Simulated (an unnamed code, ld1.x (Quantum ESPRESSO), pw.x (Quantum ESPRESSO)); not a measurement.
**What a changed setting does to a pw.x run (diamond Ge)**

Potential: ultrasoft, ld1.x (Quantum ESPRESSO) 7.5, PBE; core [Ar] 3d10, reference 4s2 4p2; waves: 4s (bound): rcut 1.55, rcutus 1.90 bohr; 4s channel at -0.4 Ry: rcut 1.55, rcutus 1.90 bohr; 4p (bound): rcut 1.65, rcutus 2.25 bohr; 4p channel at 0.1 Ry: rcut 1.65, rcutus 2.25 bohr; 4d channel at 0.25 Ry: rcut 1.80, rcutus 2.35 bohr; 4d channel at 2.85 Ry: rcut 1.80, rcutus 2.35 bohr; local part: all-electron potential smoothed inside 1.60 bohr (lloc = -1); core correction: Bessel-smoothed model core, default radius (core density twice the valence density); augmentation: PSQ, radius 1.50 bohr.

The reference run (k-mesh 8³, cutoffs 40/320 Ry, Fermi–Dirac 0.01 Ry, mixing_beta 0.4, conv_thr 1e-9, no spin) gives 0.28 GPa at 23.951 Å³/atom, where all-electron LAPW gives 0.00 GPa. This run, with its own iteration cap, changes k-mesh points per axis to 1, a wrong or extreme entry chosen on purpose.

```
&control
  calculation='scf', prefix='x', pseudo_dir='./', outdir='./tmp', tstress=.true., disk_io='none'
/
&system
  ibrav=0, nat=2, ntyp=1, ecutwfc=40, ecutrho=320, nbnd=11,
  occupations='smearing', smearing='fd', degauss=0.01
/
&electrons
  conv_thr=1e-09, mixing_beta=0.4, electron_maxstep=70
/
ATOMIC_SPECIES
Ge 1.0 Ge.UPF
CELL_PARAMETERS angstrom
  0.00000000 2.88253474 2.88253474
  2.88253474 0.00000000 2.88253474
  2.88253474 2.88253474 0.00000000
ATOMIC_POSITIONS crystal
Ge 0.0000 0.0000 0.0000
Ge 0.2500 0.2500 0.2500
K_POINTS automatic
1 1 1 0 0 0
```

```bash
pw.x < Ge.scf.in > Ge.scf.out
```

Task: How does the run end?

Result: It converges in 9 iterations; the free energy moves by +9.07 eV/atom and the pressure by +91.73 GPa. The result is not a property of the crystal.

```
Message from routine setup:
     using ibrav=0 with symmetry is DISCOURAGED, use correct ibrav instead
     lattice parameter (alat)  =       7.7035  a.u.
     unit-cell volume          =     323.2587 (a.u.)^3
     number of electrons       =         8.00
     number of Kohn-Sham states=           11
     kinetic-energy cutoff     =      40.0000  Ry
     charge density cutoff     =     320.0000  Ry
     scf convergence threshold =      1.0E-09
     Exchange-correlation= PBE
     number of k points=     1  Fermi-Dirac smearing, width (Ry)=  0.0100
     iteration #  1     ecut=    40.00 Ry     beta= 0.40
     total energy              =     -44.58398659 Ry
     estimated scf accuracy    <       0.17665874 Ry
     iteration #  2     ecut=    40.00 Ry     beta= 0.40
     total energy              =     -44.57074879 Ry
     estimated scf accuracy    <       0.04579335 Ry
     iteration #  3     ecut=    40.00 Ry     beta= 0.40
     total energy              =     -44.57454241 Ry
     estimated scf accuracy    <       0.00065289 Ry
     iteration #  4     ecut=    40.00 Ry     beta= 0.40
     total energy              =     -44.57462559 Ry
     estimated scf accuracy    <       0.00030892 Ry
     iteration #  5     ecut=    40.00 Ry     beta= 0.40
     total energy              =     -44.57464398 Ry
     estimated scf accuracy    <       0.00000047 Ry
     iteration #  6     ecut=    40.00 Ry     beta= 0.40
     total energy              =     -44.57464475 Ry
     estimated scf accuracy    <       0.00000041 Ry
     iteration #  7     ecut=    40.00 Ry     beta= 0.40
     total energy              =     -44.57464480 Ry
     estimated scf accuracy    <       0.00000003 Ry
     iteration #  8     ecut=    40.00 Ry     beta= 0.40
     total energy              =     -44.57464480 Ry
     estimated scf accuracy    <          1.1E-09 Ry
     iteration #  9     ecut=    40.00 Ry     beta= 0.40
     the Fermi energy is     6.3382 ev
!    total energy              =     -44.57464480 Ry
     estimated scf accuracy    <          1.8E-10 Ry
     smearing contrib. (-TS)   =      -0.04302720 Ry
     The total energy is F=E-TS. E is the sum of the following terms:
     one-electron contribution =       5.76919255 Ry
     hartree contribution      =       1.76816558 Ry
     xc contribution           =     -36.24639721 Ry
     ewald contribution        =     -15.82257851 Ry
     convergence has been achieved in   9 iterations
          total   stress  (Ry/bohr**3)                   (kbar)     P=      920.05
     Message from routine punch:
     Nothing written, as per user request (disk_io='none')
```

The run took about 4.1 s on one core of a shared host (Neoverse-V1, 32 threads, 247 GiB, load 12).
